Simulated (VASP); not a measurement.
Here is a VASP 6.6.1 calculation.

File INCAR:

```
ALGO = Normal ; EDIFF = 1E-7
ENCUT = 520 ; GGA = PE
ISIF = 2 ; ISMEAR = -1
LASPH = T ; LCHARG = F
LREAL = F ; LWAVE = F
NBANDS = 16 ; NELM = 80
PREC = Accurate ; SIGMA = 0.05
```

Contents of KPOINTS:

```
k-points
0
Gamma
  8 8 8
```

Contents of POSCAR:

```
TiP
1.0
    0.0000000000      2.7753000000      2.7753000000
    2.7753000000      0.0000000000      2.7753000000
    2.7753000000      2.7753000000      0.0000000000
Ti P
1 1
Direct
    0.5000000000      0.5000000000      0.5000000000
    0.2500000000      0.2500000000      0.2500000000
```

Potentials or basis: VASP PAW PBE potentials, release 64 (Ti_sv, P).

Launch:

```bash
$ cat potpaw_PBE.64/Ti_sv/POTCAR potpaw_PBE.64/P/POTCAR > POTCAR
$ mpirun -np 1 vasp_std > vasp.out
```

(1) Predict the pressure.

(2) What does it give for the band gap on the k mesh?

## Answers

(1) 0.1 GPa.

(2) none (metal or under the smearing width).

Timing: the PBE single point behind this (2 atoms in its input) took 36 s of wall time on one MPI rank of Intel Xeon Platinum 8175M (Skylake/Cascade Lake). The host was shared, so the time is rough.
